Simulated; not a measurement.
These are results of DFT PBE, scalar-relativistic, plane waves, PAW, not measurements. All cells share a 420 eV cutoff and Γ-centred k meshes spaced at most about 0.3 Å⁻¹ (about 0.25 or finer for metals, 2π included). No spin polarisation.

These are static total energies at zero pressure.

Compare these two cells of Hf₃ZrTe₈, each relaxed at this level.

A. Space group P-3m1 (No. 164), trigonal, a = 3.977 Å, c = 28.638 Å. Zr is surrounded by 6 Te at 2.92 Å; Hf on a site of symmetry 3m is surrounded by 6 Te at 2.90 Å; around Hf on a site of symmetry -3m lie 6 Te at 2.90 Å; Te on its first site has 3 Hf at 2.90 Å; around Te on its second site lie 3 Hf at 2.90 Å; 2 more sites not described.

B. Space group P2/m (No. 10), monoclinic, a = 6.891 Å, b = 7.953 Å, c = 7.171 Å, β = 90.0°. Around Zr lie 6 Te at 2.92 Å; Hf on a site of symmetry 2/m is surrounded by 6 Te at 2.90 Å; Hf on a site of symmetry 2 is surrounded by 6 Te at 2.90 Å; Te on a site of symmetry 1 is surrounded by 2 Hf at 2.90 Å and 1 Zr at 2.92 Å; around Te on a site of symmetry m lie 2 Hf at 2.90 Å and 1 Zr at 2.92 Å; 1 more site not described.

Problem. Which placement of the atoms is lower in energy, and by how much?

Solution. They are level within the accuracy (under 1 meV/atom apart). The two share one framework of sites and differ in which element sits where. A has Zr and Hf ordered on cadmium iodide sites, space group P-3m1 (No. 164), 32.7 Å³/atom and no gap on its mesh; B has Zr and Hf ordered on cadmium iodide sites, space group P2/m (No. 10), 32.7 Å³/atom and no gap. Counting Te atoms around Hf and Zr (those within 1.25 times the shortest such distance or 1.15 times the sum of covalent radii), A and B both have Hf 6, Zr 6. Both come from invented guesses. Shaken at random and relaxed again, B came back.

For metals, differences of a few meV/atom aren't resolved. No dispersion correction is applied, so the spacing and binding between layers, chains or molecules are poorly described (P-3m1, P2/m), and this can change margins and order among such cells. These runs have no spin–orbit coupling, which can matter for Hf and Te. Cells without such a test can be saddle points.
